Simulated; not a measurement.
# A series in volume ratio on LaN

All results are calculated. Plane-wave density functional theory, PAW datasets, Gaussian smearing 0.05 eV: equation of state, the given cell scaled in volume with shape and atoms relaxed at each volume.

The cell before it is scaled or strained (space group F-43m, No. 216):
```
LaN
1.0
      0.0000     2.8065     2.8065
      2.8065     0.0000     2.8065
      2.8065     2.8065     0.0000
La N
1 1
Direct
  0.00000 0.00000 0.00000
  0.25000 0.25000 0.25000
```

Settings of every row: paw set soft_2; functional PBE; spin treatment none; moment partition spheres; spin axis none; wave cutoff 420 eV; k mesh 10x10x10; symmetry use detected.

Atom hubbard u: 0 on all atoms.

Limits: the cell comes from a prototype or a list of computed structures and needn't be the stable phase.

| row | volume ratio | V (Å³/atom) | pressure (GPa) | energy above given cell (meV per atom) |
| --- | --- | --- | --- | --- |
| 1 | 0.945 | 20.889 | 5.4 | 19.63 |
| 2 | 0.96 | 21.22 | 3.788 | 10.15 |
| 3 | 0.98 | 21.662 | 1.806 | 2.46 |
| 4 | 1 | 22.104 | ? | ? |
| 5 | 1.02 | 22.546 | -1.647 | 2.32 |
| 6 | 1.04 | 22.988 | -3.147 | 8.97 |
| 7 | 1.07 | 23.652 | -5.15 | 26.22 |
| 8 | 1.1 | 24.315 | -6.889 | 51.22 |

Question: what pressure should row 4 give?

Worked fit of pressure. Take u = (V_r/V)^(2/3) − 1 with V_r = 22.546 Å³ an atom, which is twice the finite (Eulerian) strain; such expansions in the strain, on which the Birch-Murnaghan equation of state is built, carry the rest volume and the bulk modulus. The shown rows have u = 0.05221, 0.04124, 0.02702, 0, -0.01286, -0.03142, -0.04911. Least squares give pressure = −1.6469 + 120.16 × u + 278.28 × u² + 101.6 × u³ GPa; a parabola predicts inner rows, each left out in turn, worse (root mean square 0.0035 against 0.0015 GPa). The rows lie off it by 0.000, -0.001, 0.001, 0.000, -0.001, 0.001, 0.000. The pressure vanishes at u = 0.0133, or V = 22.1 Å³ an atom, and there the bulk modulus with shape and atoms relaxed is B = −V dP/dV = (2/3)(1 + u) dP/du = 86.2 GPa. The withheld row has u = 0.01329, so the fit gives −1.6469 + 120.16 × (0.01329) + 278.28 × (0.01329)² + 101.6 × (0.01329)³ = -0.001 GPa.

The calculation gave -0.001 GPa. The fit meets it to the printed digit.

The other values of row 4: energy above given cell 0 meV per atom.

Run times: 8 of the runs behind this (PBE single point; inputs of 2 atoms) took 2.2 to 20 s of wall time each (median 2.3 s), on 2 threads of Arm Neoverse N1. Launch command: `dft run input.yaml --threads 2 --pin off --max-ram 2662MiB --backend cpu --events-out ev --progress --plain --runs-dir out`. The hosts were shared, so the times are rough. The program was a development build.
